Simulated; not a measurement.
The computed numbers are results of PBE, scalar-relativistic (no spin polarisation) in a plane-wave PAW code at 420 eV, 10×10×10 k-mesh, Gaussian smearing of 0.05 eV. The datasets are the program's generated set soft_2.

A compound XP has these computed properties.

| Property | Result |
| --- | --- |
| Space group | P-6m2 (No. 187) |
| Conventional cell | a = 3.819 Å, b = 3.819 Å, c = 3.476 Å, α = 90.00°, β = 90.00°, γ = 120.00° |
| Volume | 21.96 Å³/atom |
| Band gap | zero (semimetal) |
| Density of states at the Fermi level | about 0.04 states/(eV·atom) (so small a value isn't resolved on this mesh) |
| Bader charges | X 1.67; P -1.67 e |
| f electrons (orthogonalised atomic orbitals) | X 13.99 |
| Formation energy from the elements (0 K, uncorrected) | -1.23 eV/atom |
| Bulk modulus (Birch–Murnaghan) | 83 GPa |
| Pressure derivative B0′ | 4.0 |

Sites: X on 1a, P on 1f.

Problem. Which element is X?
A. Lu
B. Tm
C. Hf
D. Ta

Solution. A. X is Lu, so the compound is LuP.

This is a trial structure: such lanthanide and actinide compounds mostly take the rock-salt structure.

Scalar-relativistic only: spin–orbit splittings of the heavy atoms' levels are missing.

Wall time of the runs with 2 atoms in the input, where recorded: PBE fixed-volume relaxation (7 runs), 15 to 17 s each; PBE single point, 20 s. They ran on 2 threads of Arm Neoverse V2. This isn't a like-for-like benchmark. The hosts were shared, and the program was a development build.
